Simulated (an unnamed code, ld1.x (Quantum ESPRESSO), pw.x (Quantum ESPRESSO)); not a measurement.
**From atom to crystal: TM potential for Be**

ld1.x (Quantum ESPRESSO) 7.5 input, shortened:

```
&input
   title='Be', zed=4., rel=1, dft='PW', iswitch=3,
   config='[He] 2s2 2p0 3d-2'
 /
 &inputp
   pseudotype=2, tm=.true., lloc=-2, rcloc=3.05,
   nlcc=.true., new_core_ps=.true.
 /
3
2S  1  0   2.00   0.00  1.95  1.95  0.0
2P  2  1   0.00   0.00  4.20  4.20  0.0
3D  3  2  -2.00   0.15  3.30  3.30  0.0
 &test
   configts(1)='2s2 2p0'
 /
```

Crystal test: fcc Be in pw.x 7.5, no spin, 18³ k-points, Fermi–Dirac smearing 0.01 Ry, cutoffs 50/200 Ry. The reference is all-electron LAPW (unnamed code) with the same functional, mesh and smearing; V0 and B0 come from Birch–Murnaghan fits to the pressures at five volumes. Errors are pseudo minus all-electron; Δ is the rms difference of the E(V) curves that follow from these fits, minima aligned, over ±6 % about the mean V0. Mesh and smearing are coarse, so the numbers serve the comparison and aren't converged zero-temperature values; the lattice is a test structure that the element need not adopt.

| V (Å³/atom) | P all-electron (GPa) | P pseudo (GPa) |
| --- | --- | --- |
| 7.163 | 6.53 | -72.05 |
| 7.351 | 2.77 | -70.05 |
| 7.540 | -0.58 | -68.07 |
| 7.729 | -3.58 | -66.13 |
| 7.917 | -6.26 | -64.24 |

All-electron: a0 = 3.108 Å (V0 = 7.51 Å³/atom), B0 = 128.8 GPa.

Pseudopotential: mean pressure error (GPa): -67.88. The pressure does not cross zero within the volumes sampled, so no fit is given. The largest radius (4.20 bohr) exceeds half the bond length (2.08 bohr), so the spheres overlap, which is one possible source of error among others. This is a poor potential for the solid. The pseudo pressure rises with volume over the whole range, a mechanical instability.

Task: At the middle volume, how do free energy and pressure move when the wave cutoff is lowered (ecutrho kept at four times it)?

Result:

```json
{"cutoff (Ry)": "22", "shift of F (meV/atom)": "+17.8", "shift of P (GPa)": "+0.14"}
{"cutoff (Ry)": "30", "shift of F (meV/atom)": "+4.8", "shift of P (GPa)": "-0.34"}
{"cutoff (Ry)": "40", "shift of F (meV/atom)": "+0.2", "shift of P (GPa)": "-0.02"}
```

The run at the middle volume (195 k-points, 5 iterations) took about 2.3 s on one core of a shared host (Neoverse-V2, 96 threads, 742 GiB, load 36).
